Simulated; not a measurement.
Ti: energy above lowest point and pressure against volume per atom

All results are calculated (development build). Equation of state of a cubic crystal from periodic Kohn-Sham density functional theory without spin; pressure corrected for the finite basis.

Cell of the first row (space group Fm-3m, No. 225):
```
CELL_PARAMETERS angstrom
0.00000 2.01460 2.01460
2.01460 0.00000 2.01460
2.01460 2.01460 0.00000
ATOMIC_POSITIONS crystal
Ti 0.00000 0.00000 0.00000
```

Settings of every row: formula Ti; structure type fcc; functional PBE; spin treatment none; k mesh 23x23x23; occupation method fermi-dirac; occupation width 0.061225619 eV; wave cutoff 700 eV; datasets hard PAW; density cutoff ratio 4.

Limits: a cubic model structure, not a phase known at ambient conditions; the SCF threshold is loose for a stress in some rows.

```csv
row,volume per atom (Å³),energy above lowest point (meV/atom),pressure (GPa)
1,16.353,22.91,7.376
2,16.701,9.85,4.69
3,17.048,?,?
4,17.396,0,-0.016
5,17.744,2.3,-2.073
6,18.092,8.88,-3.954
7,18.44,19.36,-5.673
```

Question: what energy above lowest point and pressure should row 3 give?

Worked fit of energy above lowest point. Take u = (V_r/V)^(2/3) − 1 with V_r = 17.57 Å³ an atom, which is twice the finite (Eulerian) strain; such expansions in the strain, on which the Birch-Murnaghan equation of state is built, carry the rest volume and the bulk modulus. The shown rows have u = 0.04902, 0.03439, 0.00666, -0.00655, -0.01933, -0.03171. Least squares give energy above lowest point = 0.594 − 174.99 × u + 13033.3 × u² − 3589 × u³ meV/atom; a parabola predicts inner rows, each left out in turn, worse (root mean square 0.073 against 0.014 meV/atom). The rows lie off it by 0.00, 0.01, -0.01, 0.00, 0.01, 0.00. Its lowest point lies at u = 0.0067, or V = 17.39 Å³ an atom, and the curvature there gives the bulk modulus at fixed shape and fractions, B = (4/9)(1 + u)² E″(u)/V = 108 GPa. The withheld row has u = 0.02031, so the fit gives 0.594 − 174.99 × (0.02031) + 13033.3 × (0.02031)² − 3589 × (0.02031)³ = 2.39 meV/atom.

The calculation gave 2.37 meV/atom. The fit lies 0.02 meV/atom (0.087 % of the column's range) above it; its largest miss of a shown row is 0.01 meV/atom.

Worked fit of pressure. Take u = (V_r/V)^(2/3) − 1 with V_r = 17.57 Å³ an atom, which is twice the finite (Eulerian) strain; such expansions in the strain, on which the Birch-Murnaghan equation of state is built, carry the rest volume and the bulk modulus. The shown rows have u = 0.04902, 0.03439, 0.00666, -0.00655, -0.01933, -0.03171. Least squares give pressure = −1.0671 + 155.852 × u + 334.56 × u² GPa; a straight line predicts inner rows, each left out in turn, worse (root mean square 0.21 against 0.0021 GPa). The rows lie off it by -0.001, 0.002, -0.002, 0.001, 0.001, 0.000. The pressure vanishes at u = 0.0067, or V = 17.39 Å³ an atom, and there the bulk modulus at fixed shape and fractions is B = −V dP/dV = (2/3)(1 + u) dP/du = 108 GPa. The withheld row has u = 0.02031, so the fit gives −1.0671 + 155.852 × (0.02031) + 334.56 × (0.02031)² = 2.236 GPa.

The calculation gave 2.233 GPa. The fit lies 0.003 GPa (0.023 % of the column's range) above it; its largest miss of a shown row is 0.002 GPa.
